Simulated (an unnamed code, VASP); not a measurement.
MgZn3O4: VASP beside the unnamed code

POSCAR

```
MgZn3O4
1.0
    4.6130043161      0.0000000000      0.0000000000
    0.0000000000      4.6130043161      0.0000000000
    0.0000000000      0.0000000000      4.6130043161
Mg Zn O
1 3 4
Direct
    0.5000000000      0.5000000000      0.5000000000
    0.5000000000      0.0000000000      0.0000000000
    0.0000000000      0.0000000000      0.5000000000
    0.0000000000      0.5000000000      0.0000000000
    0.2516813164      0.7483186836      0.2516813164
    0.2516813164      0.2516813164      0.7483186836
    0.7483186836      0.7483186836      0.7483186836
    0.7483186836      0.2516813164      0.2516813164
```

The input INCAR.step1:

```
PREC     = Accurate       # precision mode
ENCUT    = 520            # plane-wave cutoff, eV
ISMEAR   = 0              # smearing method
SIGMA    = 0.02           # smearing width, eV
LREAL    = False          # projectors in reciprocal space
LASPH    = True           # aspherical terms in the spheres
NELM     = 60             # most SCF steps
NBANDS   = 41             # bands
GGA      = PE             # functional
ALGO     = Normal         # electronic algorithm
EDIFF    = 1E-4           # SCF threshold, eV
LWAVE    = True           # write WAVECAR
LCHARG   = False          # write CHGCAR
```

The input INCAR.step2:

```
PREC     = Accurate       # precision mode
ENCUT    = 520            # plane-wave cutoff, eV
EDIFF    = 1E-6           # SCF threshold, eV
ISMEAR   = 0              # smearing method
SIGMA    = 0.02           # smearing width, eV
LREAL    = False          # projectors in reciprocal space
LASPH    = True           # aspherical terms in the spheres
NELM     = 60             # most SCF steps
ALGO     = Normal         # electronic algorithm
ISIF     = 2              # what is computed and relaxed
LWAVE    = False          # write WAVECAR
LCHARG   = True           # write CHGCAR
METAGGA  = R2SCAN         # meta-GGA
LMIXTAU  = True         
LELF     = True           # ELF
LVHAR    = True         
NBANDS   = 41             # bands
ISTART   = 1
```

Contents of KPOINTS:

```
regular mesh
0
Gamma
  6 6 6
```

Input for the unnamed code:

```yaml
crystal:
  lattice:
    - [4.6130043161, 0.0, 0.0]
    - [0.0, 4.6130043161, 0.0]
    - [0.0, 0.0, 4.6130043161]
  atoms:
    - { symbol: Mg, position: [0.5, 0.5, 0.5] }
    - { symbol: Zn, position: [0.5, 0.0, 0.0] }
    - { symbol: Zn, position: [0.0, 0.0, 0.5] }
    - { symbol: Zn, position: [0.0, 0.5, 0.0] }
    - { symbol: O, position: [0.2516813164, 0.7483186836, 0.2516813164] }
    - { symbol: O, position: [0.2516813164, 0.2516813164, 0.7483186836] }
    - { symbol: O, position: [0.7483186836, 0.7483186836, 0.7483186836] }
    - { symbol: O, position: [0.7483186836, 0.2516813164, 0.2516813164] }
basis:
  ecutwfc: 500
kpoints:
  mp_grid: { grid: [6, 6, 6] }
hamiltonian:
  xc: r2scan
scf:
  occupations: { method: gaussian, width: 0.02 }
output:
  forces: false
  stress: false
  eigenvalues: true
  eigenstates:
    kpoints:
      - [0.0, 0.0, 0.0]
      - [0.014683649, 0.0, 0.0]
      - [-0.014683649, 0.0, 0.0]
      - [0.0, 0.014683649, 0.0]
      - [0.0, -0.014683649, 0.0]
      - [0.0, 0.0, 0.014683649]
      - [0.0, 0.0, -0.014683649]
      - [0.010382908, 0.010382908, 0.0]
      - [-0.010382908, -0.010382908, 0.0]
      - [0.010382908, 0.0, 0.010382908]
      - [-0.010382908, 0.0, -0.010382908]
      - [0.0, 0.010382908, 0.010382908]
      - [0.0, -0.010382908, -0.010382908]
      - [0.008477609, 0.008477609, 0.008477609]
      - [-0.008477609, -0.008477609, -0.008477609]
      - [0.0, 0.0, 0.0]
      - [0.014683649, 0.0, 0.0]
      - [-0.014683649, 0.0, 0.0]
      - [0.0, 0.014683649, 0.0]
      - [0.0, -0.014683649, 0.0]
      - [0.0, 0.0, 0.014683649]
      - [0.0, 0.0, -0.014683649]
      - [0.010382908, 0.010382908, 0.0]
      - [-0.010382908, -0.010382908, 0.0]
      - [0.010382908, 0.0, 0.010382908]
      - [-0.010382908, 0.0, -0.010382908]
      - [0.0, 0.010382908, 0.010382908]
      - [0.0, -0.010382908, -0.010382908]
      - [0.008477609, 0.008477609, 0.008477609]
      - [-0.008477609, -0.008477609, -0.008477609]
    e_range: [-3.248126, 3.248126]
checkpoint:
  read: start.run
  write: ck
  compress: false
  write_wavefunctions: false
  write_every: 100000
```

The cell was built by a generator and needn't be a form met in nature.

Alike in both runs: task single point; functional r2SCAN; k mesh 6 × 6 × 6; occupations gaussian, width 0.02 eV; no spin polarisation.

```csv
,VASP,unnamed code
version,VASP 6.6.1,unnamed code
potentials or method,"VASP PAW PBE potentials, release 64 (Mg, Zn, O)","scalar-relativistic, plane waves, PAW"
plane-wave cutoff (eV),520,500
valence electrons in the cell,62,70
```

The unnamed code gave:

| Quantity | Value |
| --- | --- |
| gap on the k mesh at the Fermi level (eV) | 1.75 |
| least direct gap on the mesh (eV) | 1.75 |

Q: Which values does VASP return?

A: gap on the k mesh at the Fermi level (eV): 1.74; least direct gap on the mesh (eV): 1.74.

The two sets of potentials don't hold the same shells in valence.

Caveats: the PAW data sets were made with another functional, which shifts forces and pressure a little (VASP). r2SCAN opens gaps a little over a GGA but as a rule still falls short of measured ones.

How long it took:

|  | VASP | unnamed code |
| --- | --- | --- |
| wall time | not given | 46 s |
| run on | 1 core | 1 thread |
| processor | Intel Xeon 6975P-C (Granite Rapids) | Intel Xeon at 2.5 GHz (Skylake/Cascade Lake) |
| launch command | `mpirun -np 1 vasp_std > vasp.out` | `dft run input.yaml --threads 1 --pin off --max-ram 2560MiB --backend cpu --events-out ev --progress --plain --runs-dir out` |

Each time is that of a single run on a shared host, so it is rough. A run may also have computed things that aren't shown. The unnamed code was a development build.
